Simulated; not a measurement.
# Calculated ¹⁷O NMR of the central transition for Ca4Al6O13

Cell: a computed structure from the Materials Project (it need not be an observed phase), ions relaxed with PBE at fixed cell.

Space group I-43m (No. 217); a = 8.8041 Å.

```
site  Wyckoff  site symmetry       x       y       z
  Ca       8c            .3m  0.3472  0.6528  0.3472
  Al      12d           -4..  0.0000  0.5000  0.2500
 O11       2a           -43m  0.0000  0.0000  0.0000
 O12      24g            ..m  0.1391  0.4078  0.1391
```

One atom of each set is listed; the run and its k-mesh use a cell of 23 atoms with edges of 7.62, 7.62, 7.62 Å.

Computed with an electronic-structure code: DFT, r2SCAN, plane waves and PAW, scalar-relativistic, 500 eV cutoff, Γ-centred 4×4×4 k-points, Fermi–Dirac smearing 0.02 eV.

¹⁷O has I = 5/2 and Q = -25.58 mb (Pyykkö 2018); at 16.4 T its Larmor frequency is ν₀ = 94.7 MHz. Only the quadrupole interaction is simulated: positions count from each site's isotropic chemical shift, and J coupling is left out, as are shift anisotropy and dipolar coupling, which fast spinning averages.

The O sites: O11 (1 atom; 4 Ca at 2.33 Å); O12 (12 atoms; 2 Al at 1.76 Å, 1 Ca at 2.25 Å).

Fitted components of the simulated spectrum:

```
component  |C_Q| (MHz)     η
        A            0     –
        B         1.59  0.46
```

Q: Which site most likely gives which component?

A: By the calculation, A is O11, B is O12. O11 sits on a cubic site, where every gradient vanishes.

The largest force is 0.3 eV/Å, so the atoms aren't at the calculated equilibrium and relaxing them would move these values.

Time and hardware: the run behind this (23 atoms in its input) took 54 s of wall time on one thread of Arm Neoverse V2. Launch command: `dft run input.yaml --threads 1 --pin off --max-ram 2560MiB --backend cpu --events-out ev --progress --plain --runs-dir out`. The host was shared, and the program was a development build.
